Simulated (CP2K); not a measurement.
# TePt under changes of volume

One of the cells (26.141 Å³/atom); the others are scaled copies at fixed shape and fractional positions:

```xyz
2
Lattice="3.9549 0.0000 0.0000 -1.9774 3.4250 0.0000 0.0000 0.0000 3.8598" Properties=species:S:1:pos:R:3 pbc="T T T"
Pt    0.0000    0.0000    0.0000
Te    1.9774    1.1417    1.9299
```

Measurements of this composition are mostly on another form, of space group No. 166.

- Program: CP2K 2026.2
- Functional: PBE
- Potentials or basis: POTENTIAL_UZH Pt GTH-PBE-q18, Te GTH-PBE-q6; TZVP-MOLOPT-PBE-GTH basis
- Density cutoff: 6123 eV
- k mesh: 8 × 8 × 7
- Occupations: fermi-dirac, width 0.05 eV
- Spin: no spin polarisation

```csv
volume (Å³/atom),energy over the lowest point (meV/atom),pressure (GPa)
24.573,0.00,-6.9
25.096,24.90,-8.3
25.618,?,?
26.141,86.81,-10.5
26.664,122.67,-11.4
27.187,161.16,-12.1
27.710,201.86,-12.7
```

**Question.** What does the run at 25.618 Å³/atom give?

**Answer.** Energy over the lowest point 54.04 meV/atom; pressure -9.5 GPa.

Worked out: A Birch-Murnaghan fit of order 3 (a polynomial in V^(-2/3)) to the other rows has no minimum within the range. It gives 54.01 meV/atom at 25.618 Å³/atom, against the run's 54.04, and -dE/dV = -9.5 GPa, against -9.5.

Energies are extrapolated to zero smearing.

Caveats: with these potentials and basis sets, volumes of gold and of layered tellurides can stand 1.5 % and more from those of plane-wave programs; the basis of atomic orbitals isn't converged, which shifts pressures, moduli and gaps.

Cost: 7 timed runs behind this (PBE single point; inputs of 2 atoms) took 39 to 63 s of wall time each (median 48 s), on one thread of Intel Xeon Platinum 8259CL (Skylake/Cascade Lake). Launch command: `OMP_NUM_THREADS=1 cp2k.psmp -i tept_eos.inp -o tept_eos.out`. The hosts were shared with other jobs.
